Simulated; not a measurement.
Theory: DFT PBE, scalar-relativistic, plane waves, PAW. All cells share a 420 eV cutoff and Γ-centred k meshes spaced at most about 0.3 Å⁻¹ (about 0.25 or finer for metals, 2π included). No spin polarisation in the final relaxations.

All energies are static (0 K, no zero-point motion). All come from trial cells, and lower structures may exist.

Task: These unrelaxed guesses for Ta2Ga3 are each relaxed within their symmetry. Order them by the energy at which they end, lowest first.
A.

```
Ta Ga
1.0
     5.87872    0.00000    0.00000
     0.00000    5.87872    0.00000
     0.00000    0.00000    5.87872
Ta Ga
4 6
Direct
  0.25000 0.25000 0.25000
  0.25000 0.75000 0.75000
  0.75000 0.75000 0.25000
  0.75000 0.25000 0.75000
  0.00000 0.50000 0.50000
  0.00000 0.50000 0.00000
  0.50000 0.00000 0.50000
  0.00000 0.00000 0.50000
  0.50000 0.00000 0.00000
  0.50000 0.50000 0.00000
```

B.

```
Ta Ga
1.0
     3.46829    0.00000    0.00000
     0.00000    3.46829    0.00000
     0.00000    0.00000    8.45500
Ta Ga
2 3
Direct
  0.00000 0.00000 0.36748
  0.00000 0.00000 0.63252
  0.50000 0.50000 0.12374
  0.50000 0.50000 0.87626
  0.50000 0.50000 0.50000
```

C.

```
Ta Ga
1.0
    -2.78418    2.78418    3.36845
     2.78418   -2.78418    3.36845
     2.78418    2.78418   -3.36845
Ta Ga
2 3
Direct
  0.75000 0.25000 0.50000
  0.25000 0.75000 0.50000
  0.29847 0.29847 0.00000
  0.70153 0.70153 0.00000
  0.00000 0.00000 0.00000
```

Result: B (ends in P4/mmm, 0 meV/atom), C (ends in I4/mmm, 0.49 eV/atom), A (ends in Pn-3m, 0.86 eV/atom). Even the lowest end lies +0.08 eV/atom against the elements.

These runs have no spin–orbit coupling, which can matter for Ta. Cells relaxed within their symmetry can be saddle points. Some structure types and database cells were kept out of the candidates from the start, so a known form may be missing.

Timing: 3 of the runs behind this (PBE cell relaxation; inputs of 5 to 10 atoms) took 81 s to 2 min of wall time each, on one thread of Arm Neoverse V2. Launch command: `dft run input.yaml --threads 1 --pin off --max-ram 2560MiB --backend cpu --events-out ev --progress --plain --runs-dir out`. The hosts were shared, and the program was a development build.
